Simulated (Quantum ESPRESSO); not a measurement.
Crystal: TiCl2.

```
CELL_PARAMETERS angstrom
3.36206 -2.06101 0.00000
3.36206 2.06101 0.00000
-0.00331 0.00000 4.74120
ATOMIC_POSITIONS crystal
Ti 0.00000 0.00000 0.00000
Cl 0.68790 0.68790 0.28890
Cl 0.31210 0.31210 0.71110
```

The cell comes from a database or a generator and needn't be the stable form of this composition.

Base run:

```yaml
Program: Quantum ESPRESSO 7.5
Functional: PBEsol
Potentials_or_basis: SPMS 1.0 PBE
Cutoff: 952 eV
Density_cutoff: 3810 eV
k_mesh: 5 × 5 × 4
Occupations: gaussian, width 0.05 eV
Spin: collinear spin, ferromagnetic start
Starting_moments: "[2.0, 0.0, 0.0] μB"
Hubbard_terms: Ti d U = 5 eV
```

Its results: band gap on the k mesh 3.13 eV, indirect (least direct gap 3.86 eV); pressure 0.4 GPa; net moment 2.00 μB per cell; site moments Ti +1.58; Cl -0.02 μB; largest force 1.350 eV/Å.

Task: After a change of settings the same cell gave: band gap on the k mesh 3.58 eV, indirect (least direct gap 4.20 eV); pressure 5.4 GPa; net moment 2.00 μB per cell; site moments Ti +1.60; Cl -0.02 μB; largest force 1.354 eV/Å. Which change was it?
A. functional from PBEsol to LDA
B. functional from PBEsol to PW91
C. functional from PBEsol to revPBE

Result: C.

revPBE binds less tightly than PBEsol, so the same cell stands under more pressure.

Caveats: the potentials were made for another functional, which shifts forces and pressure; an odd mesh through Γ misses points on the zone boundary, where band edges often lie.

Runs at the PBE level aren't shown here.

Cost: 5 timed runs behind this (inputs of 3 atoms) needed 85 s to 1.9 min of wall time each (median 90 s), on 2 MPI ranks of Arm Neoverse V1. Of these: revPBE+U single point, 85 s; PW91+U single point, 86 s; PBEsol+U single point, 99 s; LDA+U single point, 1.9 min. Launch command of the longest: `OMP_NUM_THREADS=1 mpirun -n 2 pw.x -nk 2 -in pw.in > pw.out`. The times give a sense of scale, and aren't a controlled comparison. The hosts were shared, so the times are rough.
